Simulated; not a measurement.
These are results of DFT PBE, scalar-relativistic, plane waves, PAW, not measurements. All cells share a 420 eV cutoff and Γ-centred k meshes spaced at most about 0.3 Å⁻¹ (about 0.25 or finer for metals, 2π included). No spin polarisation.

Temperature and zero-point effects are left out.

Task: Which of these relaxed structures of Zr2Zn2N is the lowest in energy?
A.

```
CELL_PARAMETERS angstrom
1.60705 0.92783 9.14785
-1.60705 0.92783 9.14785
0.00000 -1.85566 9.14785
ATOMIC_POSITIONS crystal
Zr 0.61966 0.61966 0.61966
Zr 0.38034 0.38034 0.38034
Zn 0.13022 0.13022 0.13022
Zn 0.86978 0.86978 0.86978
N 0.00000 0.00000 0.00000
```

B.

```
CELL_PARAMETERS angstrom
3.22885 0.00000 0.00000
-1.61443 2.79627 0.00000
0.00000 0.00000 19.30045
ATOMIC_POSITIONS crystal
Zr 0.66667 0.33333 0.93422
Zr 0.33333 0.66667 0.06578
Zr 0.66667 0.33333 0.56578
Zr 0.33333 0.66667 0.43422
Zn 0.33333 0.66667 0.81644
Zn 0.33333 0.66667 0.68356
Zn 0.66667 0.33333 0.31644
Zn 0.66667 0.33333 0.18356
N 0.00000 0.00000 0.00000
N 0.00000 0.00000 0.50000
```

C.

```
CELL_PARAMETERS angstrom
3.15091 0.00000 0.00000
0.00000 3.15091 0.00000
0.00000 0.00000 8.00383
ATOMIC_POSITIONS crystal
Zr 0.00000 0.00000 0.00000
Zr 0.00000 0.00000 0.50000
Zn 0.50000 0.50000 0.73167
Zn 0.50000 0.50000 0.26833
N 0.50000 0.50000 0.00000
```

D.

```
CELL_PARAMETERS angstrom
3.22256 -3.87764 0.00000
3.22256 3.87764 0.00000
0.00000 0.00000 3.17630
ATOMIC_POSITIONS crystal
Zr 0.76376 0.76376 0.50000
Zr 0.23624 0.23624 0.50000
Zn 0.72518 0.27482 0.00000
Zn 0.27482 0.72518 0.00000
N 0.00000 0.00000 0.00000
```

E.

```
CELL_PARAMETERS angstrom
3.26320 0.00000 0.00000
-1.63160 2.82601 0.00000
0.00000 0.00000 8.88676
ATOMIC_POSITIONS crystal
Zr 0.33333 0.66667 0.14124
Zr 0.66667 0.33333 0.85876
Zn 0.33333 0.66667 0.60708
Zn 0.66667 0.33333 0.39292
N 0.00000 0.00000 0.00000
```

Result: E. The next of these, A, lies 75 meV/atom higher. Forms: E P-3m1; A R-3m; D Cmmm; B P6_3/mmc; C P4/mmm. Counting Zn or Zr atoms around N (for each partner element, those within 1.25 times its shortest distance or 1.15 times the sum of covalent radii, where it is the nearest in units of that sum or under 1.3; a plus sign parts groups by distance over the sum of covalent radii): E has N 6; A has N 6; D has N 4+2; B has N 6; C has N 4+2. All come from invented guesses.

For metals, differences of a few meV/atom aren't resolved. Cells relaxed within their symmetry can be saddle points. Some candidate types were left out of the draw beforehand, so a known form may be missing.
